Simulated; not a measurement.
The calculation used DFT PBE, scalar-relativistic, plane waves, PAW. All cells share a 420 eV cutoff and Γ-centred k meshes spaced at most about 0.3 Å⁻¹ (about 0.25 or finer for metals, 2π included). No spin polarisation.

All energies are static (0 K, no zero-point motion).

Problem. Which of these relaxed structures of Hg2I is the lowest in energy?
A.

```
Hg I
1.0
     4.42147    0.00000    0.00000
    -2.21074    3.82911    0.00000
     0.00000    0.00000    5.83132
Hg I
2 1
Cartesian
  0.0000 2.5527 2.1359
  2.2107 1.2764 3.6954
  0.0000 0.0000 0.0000
```

B.

```
Hg I
1.0
     2.06653   -6.27136    0.00000
     2.06653    6.27136    0.00000
     0.00000    0.00000    7.59827
Hg I
4 2
Direct
  0.00000 0.00000 0.00000
  0.00000 0.00000 0.50000
  0.39154 0.60846 0.75000
  0.60846 0.39154 0.25000
  0.71228 0.28772 0.75000
  0.28772 0.71228 0.25000
```

C.

```
Hg I
1.0
     3.12142   -3.44242    0.00000
     3.12142    3.44242    0.00000
     0.00000    0.00000    5.52152
Hg I
2 1
Cartesian
  0.0000 0.0000 4.1235
  0.0000 0.0000 1.3980
  3.1214 0.0000 0.0000
```

Solution. A. The next of these, C, lies 47 meV/atom higher. Forms: A P-3m1; C Cmmm; B Cmcm. Counting I atoms around Hg (those within 1.25 times the shortest such distance or 1.15 times the sum of covalent radii; the shortest distance is added where it is long for a bond; a slash parts the counts of unlike sites): A has Hg 3 from 3.3 Å; C has Hg 4 from 3.4 Å; B has Hg 2/6 from 3.9 Å. All come from invented guesses.

No dispersion correction is applied, so the spacing and binding between layers, chains or molecules are poorly described (Cmcm), and this can change margins and order among such cells. Spin–orbit coupling, which can matter for Hg and I, is left out. In P-3m1, Cmmm an odd number of electrons in the primitive cell allows no gap without spin; a larger cell or a magnetic state could open one. Cells relaxed within their symmetry can be saddle points. Some candidate types were left out of the draw beforehand, so a known form may be missing.
